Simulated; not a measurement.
Relaxed sheet of CdS (a trial structure of the honeycomb type), cell area A = 15.502 Å²:

```yaml
crystal:
  lattice:
    - [4.23087, 0.00000, 0.00000]
    - [-2.11543, 3.66404, 0.00000]
    - [0.00000, 0.00000, 28.00000]
  periodic: [true, true, false]
  atoms:
    - { symbol: Cd, position: [0.33333, 0.66667, 0.50010] }
    - { symbol: S, position: [0.66667, 0.33333, 0.49990] }
```

Theory: DFT PBE+D3(BJ), scalar-relativistic, plane waves, PAW. Settings: cutoff 420 eV, Γ-centred mesh 9×9×1 on the computed 2-atom cell, Gaussian smearing of 0.02 eV; no spin polarisation. No periodic images along c.

Under biaxial strain, atoms relaxed, stress positive in compression; ΔE is the free energy at this smearing, of which the stress is the derivative:

| strain (%) | σxx (N/m) | σyy (N/m) | ΔE (meV/cell) | thickness (Å) |
| --- | --- | --- | --- | --- |
| -2 | 1.537 | 1.537 | 30.64 | 0.186 |
| +2 | -1.340 | -1.340 | 27.40 | 0.006 |

(1) Which in-plane elastic constants follow from the stresses?

(2) Do the energies agree?

(3) The gap on the k mesh is 1.798 eV at −2 %, 1.664 eV unstrained and 1.522 eV at +2 %. What is its slope?

Results:

(1) With εxx = εyy = ε the tension along x is (C11 + C12)ε. The central difference gives C11 + C12 = (1.537 − (-1.340))/0.04 = 71.9 N/m and C22 + C12 = 71.9 N/m. The layer modulus for a change of area, (C11 + C22 + 2C12)/4, is 36.0 N/m.

(2) The second difference [ΔE(−ε) + ΔE(+ε)]/(A·ε²) = (30.64 + 27.40) meV/(15.502 Å² × 0.0004) × 16.02 N/m per eV/Å² = 149.9 N/m should equal C11 + C22 + 2C12 = 143.8 N/m; they differ by 4.2 %, so the constants are uncertain by about that much (finite strain steps and the basis changing with the cell). The stress in compression and in tension differ in size because of the third-order constants.

(3) On the stretched side -71 meV a percent, on the compressed side -67 meV a percent.

Wall times with 2 atoms in the input, where recorded: PBE+D3(BJ) relaxation (5 runs), 14 to 44 s each; PBE+D3(BJ) cell relaxation, 36 s. They ran on one thread (processor not recorded). This isn't a like-for-like benchmark. The program was a development build.
